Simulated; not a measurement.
Level of theory: DFT PBE, scalar-relativistic, plane waves, PAW. All cells share a 420 eV cutoff and Γ-centred k meshes spaced at most about 0.3 Å⁻¹ (about 0.25 or finer for metals, 2π included). No spin polarisation.

Each guess is relaxed in cell and atoms at zero pressure, on a coarse mesh first where it starts far from rest and then on a converged one. The steps can't lower the symmetry of the start, but it can rise. Energies are static (0 K, no zero-point motion).

Two unrelaxed guesses for MgBeS₃:

A.

Space group Pm-3m (No. 221). a = 4.547 Å, b = 4.547 Å, c = 4.547 Å, α = 90.00°, β = 90.00°, γ = 90.00°
| atom | site | symmetry | x | y | z |
| --- | --- | --- | --- | --- | --- |
| Mg | 1a | m-3m | 0.0000 | 0.0000 | 0.0000 |
| Be | 1b | m-3m | 0.5000 | 0.5000 | 0.5000 |
| S | 3c | 4/mm.m | 0.0000 | 0.5000 | 0.5000 |

B.

Space group Pm-3m (No. 221). a = 4.649 Å, b = 4.649 Å, c = 4.649 Å, α = 90.00°, β = 90.00°, γ = 90.00°
```json
{"atom": "Mg", "site": "1b", "symmetry": "m-3m", "x": "0.5000", "y": "0.5000", "z": "0.5000"}
{"atom": "Be", "site": "1a", "symmetry": "m-3m", "x": "0.0000", "y": "0.0000", "z": "0.0000"}
{"atom": "S", "site": "3c", "symmetry": "4/mm.m", "x": "0.0000", "y": "0.5000", "z": "0.5000"}
```

Question: Where do they end, and which end is lower?

Answer: A ends lower, by 0.78 eV/atom. A: Pm-3m at 18.8 Å³/atom → Pm-3m (cubic perovskite type) at 16.9 Å³/atom; B: Pm-3m at 20.1 Å³/atom → Pm-3m (cubic perovskite type) at 21.3 Å³/atom. Counting S atoms around Be and Mg (those within 1.25 times the shortest such distance or 1.15 times the sum of covalent radii, 1.27 where that leaves under three; the shortest distance is added where it exceeds 1.18 times the sum of covalent radii), the end of A has Mg 12 from 3.1 Å, Be 6 and the end of B has Mg 6, Be 12 from 3.4 Å. End of A. Conventional cell: a = 4.392 Å. Mg is surrounded by 12 S at 3.11 Å; Be has 6 S at 2.20 Å; around S lie 2 Be at 2.20 Å, 4 Mg at 3.11 Å and 8 S at 3.11 Å. End of B. Conventional cell: a = 4.744 Å. Mg has 6 S at 2.37 Å; around Be lie 12 S at 3.35 Å (long against covalent radii, as for large ions); S has 2 Mg at 2.37 Å, 4 Be at 3.35 Å and 8 S at 3.35 Å.

Cells without such a test can be saddle points. Shaken at random and relaxed again, the end of A falls into a cell with space group P1 (No. 1), 0.76 eV/atom lower and the lowest form computed, so it is a saddle point or a shallow minimum. Some structure types and database cells were kept out of the candidates from the start, so a known form may be missing.
